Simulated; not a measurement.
## ScRu2: from a trial structure to a relaxed crystal

The calculation used an electronic-structure code, DFT PBE, scalar-relativistic, plane waves, PAW. Cutoff 420 eV, Γ-centred k mesh, Gaussian smearing, no spin polarisation in the final step.

This is the end of a relaxation of cell and atoms.

```yaml
crystal:
  lattice:
    - [4.40327, 0.00000, 0.00000]
    - [-2.20163, 3.81334, 0.00000]
    - [0.00000, 0.00000, 2.89670]
  atoms:
    - { symbol: Sc, position: [0.00000, 0.00000, 0.00000] }
    - { symbol: Ru, position: [0.33333, 0.66667, 0.50000] }
    - { symbol: Ru, position: [0.66667, 0.33333, 0.50000] }
```

Energies over the elements count from the elements' standard structures at the same level, with no empirical corrections.

Problem. What space group does it have?

Solution. P6/mmm (No. 191). Conventional cell: a = 4.403 Å, c = 2.897 Å. Sc has 2 Sc at 2.90 Å and 12 Ru at 2.93 Å; around Ru lie 3 Ru at 2.54 Å, 2 Ru at 2.90 Å and 6 Sc at 2.93 Å.

Problem. How far does it lie from the elements in energy?

Solution. -0.09 eV/atom.

Problem. Is it a metal?

Solution. Yes, bands cross the Fermi level on the 12×12×16 mesh.

The final run used a 12×12×16 mesh on its 3-atom cell and 0.10 eV smearing. For metals, differences of a few meV/atom aren't resolved. The cell came from a trial start, so ScRu2 may not exist in this structure.

Cost: 3 runs of about 0.82 core-minutes in all, on Intel Xeon 6975P-C (Granite Rapids) (shared hosts).